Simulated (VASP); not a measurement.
The system is InCl.

```
CELL_PARAMETERS angstrom
0.00000 2.88182 2.88182
2.88182 0.00000 2.88182
2.88182 2.88182 0.00000
ATOMIC_POSITIONS crystal
In 0.00000 0.00000 0.00000
Cl 0.25000 0.25000 0.25000
```

The cell comes from a database or a generator and needn't be the stable form of this composition.

The cell isn't the ideal one: cell and atoms relaxed from a first guess.

- Program: VASP 6.6.1
- Task: relaxation of cell and atoms
- Functional: PBE
- Potentials or basis: VASP PAW PBE potentials, release 64 (In_d, Cl)
- Cutoff: 600 eV
- k mesh: 10 × 10 × 10
- Occupations: fermi-dirac, width 0.05 eV
- Spin: no spin polarisation

At the start: pressure 31.2 GPa; volume 23.93 Å³/atom.

Question: Where does the relaxation end?

Answer: Over 21 steps the energy falls by 1263.9 meV/atom and the volume is 45.41 Å³/atom (+89.7 %); space group F-43m (No. 216, to 0.05 Å).

Step by step:
```tsv
step	energy change (eV)	largest force (eV/Å)	pressure (GPa)	volume (Å³)
1	0.0000	0.0000	31.17	47.87
2	-2.5237	0.0000	0.46	87.91
3	-2.5236	0.0000	-0.42	94.00
4	-2.5279	0.0000	-0.02	90.98
5	-2.5275	0.0000	0.14	89.93
6	-2.5275	0.0000	0.14	89.93
7	-2.5275	0.0000	0.14	89.94
8	-2.5275	0.0000	0.14	89.94
9	-2.5275	0.0000	0.14	89.94
10	-2.5275	0.0000	0.14	89.95
11	-2.5275	0.0000	0.14	89.95
12	-2.5275	0.0000	0.14	89.95
13	-2.5275	0.0000	0.14	89.95
14	-2.5275	0.0000	0.13	89.96
15	-2.5275	0.0000	0.13	89.97
16	-2.5276	0.0000	0.13	89.99
17	-2.5276	0.0000	0.12	90.03
18	-2.5277	0.0000	0.11	90.12
19	-2.5278	0.0000	0.08	90.30
20	-2.5279	0.0000	0.03	90.65
21	-2.5279	0.0000	0.01	90.82
```

Final structure:
```
CELL_PARAMETERS angstrom
0.00000 3.56770 3.56770
3.56770 0.00000 3.56770
3.56770 3.56770 0.00000
ATOMIC_POSITIONS crystal
In 0.00000 0.00000 0.00000
Cl 0.25000 0.25000 0.25000
```

Caveat: the volume moved by over 15 % at a fixed basis, so the end points are rough.

Time and hardware: the PBE cell relaxation behind this (2 atoms in its input) needed 5.9 min of wall time on one MPI rank of Intel Xeon Platinum 8488C (Sapphire Rapids). The command was `mpirun -np 1 vasp_std > vasp.out`. The host was shared with other jobs, which can slow a run.
